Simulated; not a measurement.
Relaxed sheet of Ti2C (a trial structure of the M2X type), cell area A = 7.828 Å²:

```yaml
crystal:
  lattice:
    - [3.00645, 0.00000, 0.00000]
    - [-1.50323, 2.60366, 0.00000]
    - [0.00000, 0.00000, 30.00000]
  periodic: [true, true, false]
  atoms:
    - { symbol: Ti, position: [0.33333, 0.66667, 0.53859] }
    - { symbol: Ti, position: [0.66667, 0.33333, 0.46141] }
    - { symbol: C, position: [0.00000, 0.00000, 0.50000] }
```

These are results of an electronic-structure code, DFT PBE+D3(BJ), scalar-relativistic, plane waves, PAW, not measurements. Plane waves to 420 eV, a k mesh through Γ of 18×18×1 on the computed 3-atom cell and Gaussian smearing (0.10 eV); no spin polarisation. The sheet is isolated along c (Coulomb cut-off).

Under biaxial strain, atoms relaxed, stress positive in compression; ΔE is the free energy at this smearing, of which the stress is the derivative:

```csv
strain (%),σxx (N/m),σyy (N/m),ΔE (meV/cell),thickness (Å)
-2,4.132,4.132,38.33,2.355
+2,-3.261,-3.261,33.75,2.272
```

Q: Which in-plane elastic constants follow from the stresses?

A: With εxx = εyy = ε the tension along x is (C11 + C12)ε. The central difference gives C11 + C12 = (4.132 − (-3.261))/0.04 = 184.8 N/m and C22 + C12 = 184.8 N/m. The layer modulus for a change of area, (C11 + C22 + 2C12)/4, is 92.4 N/m.

Q: Do the energies agree?

A: The second difference [ΔE(−ε) + ΔE(+ε)]/(A·ε²) = (38.33 + 33.75) meV/(7.828 Å² × 0.0004) × 16.02 N/m per eV/Å² = 368.8 N/m should equal C11 + C22 + 2C12 = 369.6 N/m; they differ by 0.2 %, so the two routes agree. The stress in compression and in tension differ in size because of the third-order constants.

Q: The unstrained thickness between the outer atoms is 2.315 Å. How does it respond?

A: d ln t/dε = (2.272 − 2.355)/(2.315 × 0.04) = -0.90: the sheet thins as it is stretched, as its bonds turn towards the plane.

The sheet resists biaxial strain with a layer modulus of 92.4 N/m, carried mainly by the mixed covalent and ionic Ti–C bonds, in which Ti 3d states hybridise with C 2p, with a probable contribution from metallic Ti–Ti bonding. The stress is larger in compression (4.132 N/m) than in tension (-3.261 N/m), as expected of an anharmonic bond, where repulsion steepens at short distance and orbital overlap fades at long distance.

The thickness response of -0.90 shows that bond rotation is only part of the deformation. In this geometry, rigid Ti–C bonds would require a markedly stronger thinning, so the bonds also lengthen under tension, though proportionally less than the lattice. Relaxation normal to the plane thus relieves part of the strain and makes the sheet softer than it would be at fixed thickness. Equal stresses along x and y follow from the threefold symmetry, and equibiaxial loading cannot separate C11 from C12, leaving the in-plane Young's modulus, Poisson ratio and shear stiffness undetermined.

Wall time of the runs with 3 atoms in the input, where recorded: PBE+D3(BJ) relaxation (5 runs), 22 to 42 s each; PBE+D3(BJ) cell relaxation, 45 s. They ran on one thread of AMD EPYC 7R43 (Zen 3). Launch command: `dft run input.yaml --threads 1 --pin off --max-ram 2560MiB --backend cpu --events-out ev --progress --plain --runs-dir out`. This isn't a like-for-like benchmark. The hosts were shared, so the times are rough. The program was a development build.
